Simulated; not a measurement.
# Competing defect configurations in cubic perovskite LaGaO3, charge −1

Calculated with an electronic-structure code (density functional theory, PAW, plane waves); no spin–orbit coupling unless a column names it. Supercell La8Ga8O24Si, charge −1, a = 7.729 Å, b = 7.729 Å, c = 7.729 Å, α = 90.00°, β = 90.00°, γ = 90.00°, the single k point (¼, ¼, ¼). All starts hold the same atoms, so total energies compare directly. Each was relaxed with PBEsol in a fixed cell; other functionals are single points on PBEsol atoms.

Starts (places in fractions of the cell):
- start 1: Si started at a second open point at (0.500, 0.750, 0.500)
- start 2: Si started on a Ga site and Ga started in the widest void, 2.73 Å apart at the start at (0.250, 0.250, 0.250; 0.000, 0.250, 0.000)
- start 3: Si started midway between two neighbours at (0.375, 0.375, 0.500)
- start 4: an added Si started as a split pair with an O atom at (0.250, 0.250, 0.500)
- start 5: Si started on an O site and O started in the widest void, 3.35 Å apart at the start at (0.250, 0.250, 0.500; 0.000, 0.000, 0.250)
- start 6: an added Si started as a split pair with a Ga atom at (0.250, 0.250, 0.250)
- start 7: Si started in the widest void at (0.250, 0.500, 0.500)

Problem. Which start is likely to end lowest, and by about how much?

Solution. PBEsol: start 3, by 0.16 eV over the next; r²SCAN: start 3, by 0.13 eV over the next; HSE06: start 3, by 0.10 eV over the next of those run.

```csv
start,PBEsol energy above the lowest (eV),r²SCAN energy above the lowest (eV),HSE06 energy above the lowest (eV),"moment (μB, PBEsol)",nearest atoms at the end (Å)
start 1,0.60,0.50,0.44,1.0,"O 1.80, O 1.85, Ga 2.12, O 2.46"
start 2,0.27,0.45,–,1.0,"O 1.72, O 1.77, O 1.77, O 1.81"
start 3,0.00,0.00,0.00,1.0,"O 1.64, O 1.85, Ga 2.19, O 2.29"
start 4,0.16,0.13,0.10,1.0,"O 1.65, O 1.84, Ga 2.17, Ga 2.31"
start 5,2.22,2.38,2.39,1.0,"O 1.71, Ga 2.16, Ga 2.28, O 2.65"
start 6,0.33,0.37,0.34,1.0,"O 1.75, O 1.76, O 1.93, Ga 2.18"
start 7,0.60,0.51,0.45,1.0,"O 1.80, O 1.85, Ga 2.12, O 2.45"
```

The functionals agree on the lowest. By HSE06 the Boltzmann weight of the second against the lowest is about 0.3 at 1000 K, before site counts and vibrations. In start 3, start 4 an atom moved over 1.2 Å, so the end is another structure than the start's name says.

Nearest atoms count from the first placed atom, else from the first vacant site. Each end is a point of small forces, not tested as a minimum, and a lower structure may exist that no start reached. The ideal cubic host may itself distort, and open points of one kind can be equal by symmetry.

Time and hardware: 20 timed runs behind this (inputs of 41 atoms) took 38 s to 5.2 min of wall time each (median 3.7 min), on 7 threads of Arm Neoverse V2. For example: r2SCAN single point (7 runs), 38 to 44 s each; PBEsol relaxation (6 runs), 2.9 to 4.5 min each; HSE06 single point (6 runs), 4.3 to 5.2 min each. Launch command: `dft run in.yaml --threads 7 --pin off --max-ram 13300MiB --runs-dir r --events-out ev --progress --plain`. Each time covers all that its run computed. The machines were shared, and the program was a development build.
